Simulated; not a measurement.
Relaxed sheet of AlBiCl2 (a trial structure of the chair type):

```yaml
crystal:
  lattice:
    - [4.64711, 0.00000, 0.00000]
    - [-2.32356, 4.02452, 0.00000]
    - [0.00000, 0.00000, 35.05333]
  periodic: [true, true, false]
  atoms:
    - { symbol: Al, position: [0.33333, 0.66667, 0.46719] }
    - { symbol: Bi, position: [0.66667, 0.33333, 0.44648] }
    - { symbol: Cl, position: [0.33333, 0.66667, 0.52792] }
    - { symbol: Cl, position: [0.66667, 0.33333, 0.37649] }
```

Theory: DFT PBE+D3(BJ), scalar-relativistic, plane waves, PAW. Plane waves to 420 eV, a k mesh through Γ of 9×9×1 on the computed 4-atom cell and Gaussian smearing (0.02 eV); no spin polarisation. No periodic images along c.

Atoms relax at each strain; stress is positive in compression. Unstrained: gap 0.51 eV, thickness 5.308 Å.

Q: How does it respond to biaxial strain of -4, -2, +2, +4, +7 %?

A:
```csv
strain (%),ΔE (meV/cell),σxx (N/m),σyy (N/m),gap,thickness (Å)
-4,70.7,1.63,1.63,0.98 eV,5.393
-2,17.2,0.76,0.76,0.74 eV,5.348
+2,14.9,-0.62,-0.62,0.29 eV,5.274
+4,57.4,-1.13,-1.13,0.10 eV,5.245
+7,159.8,-1.63,-1.63,none (metal or semimetal),5.207
```

Spin-orbit coupling is left out, which matters for the bands of heavy elements. An odd mesh misses points on the zone edge, so a gap read on it can be too wide. The smearing is narrow for a metal on this mesh. Gaps are read on the k points sampled, so a band crossing between them can be missed.

Wall time of the runs with 4 atoms in the input, where recorded: PBE+D3(BJ) cell relaxation, 50 s; PBE+D3(BJ) relaxation (5 runs), 59 to 85 s each. They ran on one thread (processor not recorded). This isn't a like-for-like benchmark. The program was a development build.
